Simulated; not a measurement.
The calculation used an electronic-structure code, DFT PBE, scalar-relativistic, plane waves, PAW, and for the lanthanide a 4f-in-core norm-conserving potential. All cells share a 690 eV cutoff and Γ-centred k meshes spaced at most about 0.3 Å⁻¹ (about 0.25 or finer for metals, 2π included). No spin polarisation.

Each guess is relaxed in cell and atoms at zero pressure, on a coarse mesh first where it starts far from rest and then on a converged one. The steps can't lower the symmetry of the start, but it can rise. Energies are static (0 K, no zero-point motion).

Two unrelaxed guesses for Tm3ZrO:

A.

```
CELL_PARAMETERS angstrom
5.04164 0.00000 0.00000
-2.52082 4.36619 0.00000
0.00000 0.00000 4.73423
ATOMIC_POSITIONS crystal
Tm 0.50000 0.00000 0.50000
Tm 0.00000 0.50000 0.50000
Tm 0.50000 0.50000 0.50000
Zr 0.00000 0.00000 0.50000
O 0.00000 0.00000 0.00000
```

B.

```
CELL_PARAMETERS angstrom
4.55776 0.00000 0.00000
0.00000 4.55776 0.00000
0.00000 0.00000 4.55776
ATOMIC_POSITIONS crystal
Tm 0.50000 0.50000 0.00000
Tm 0.00000 0.50000 0.50000
Tm 0.50000 0.00000 0.50000
Zr 0.00000 0.00000 0.00000
O 0.50000 0.50000 0.50000
```

Question: Do they relax into the same structure? If not, which is lower?

Answer: No. B ends lower, by 0.95 eV/atom. A: P6/mmm at 20.8 Å³/atom → P6/mmm at 30.7 Å³/atom; B: Pm-3m at 18.9 Å³/atom → Pm-3m (antiperovskite type) at 21.4 Å³/atom. Counting Tm or Zr atoms around O (for each partner element, those within 1.25 times its shortest distance or 1.15 times the sum of covalent radii, where it is the nearest in units of that sum or under 1.3), the end of A has O 2 and the end of B has O 6. End of A. Conventional cell: a = 6.706 Å, c = 3.936 Å. Tm has 2 Zr at 3.35 Å, 4 Tm at 3.35 Å, 4 O at 3.89 Å and 2 Tm at 3.94 Å; Zr is surrounded by 2 O at 1.97 Å, 6 Tm at 3.35 Å and 2 Zr at 3.94 Å; around O lie 2 Zr at 1.97 Å and 12 Tm at 3.89 Å. End of B. Conventional cell: a = 4.749 Å. Around Tm lie 2 O at 2.37 Å, 4 Zr at 3.36 Å and 8 Tm at 3.36 Å; Zr has 12 Tm at 3.36 Å; around O lie 6 Tm at 2.37 Å.

Ends held by symmetry can be saddle points. A magnetic state wasn't ruled out in cells without spin, among them Pm-3m, P6/mmm.

The lanthanide is trivalent by construction, without f bands, f moments or other valences.
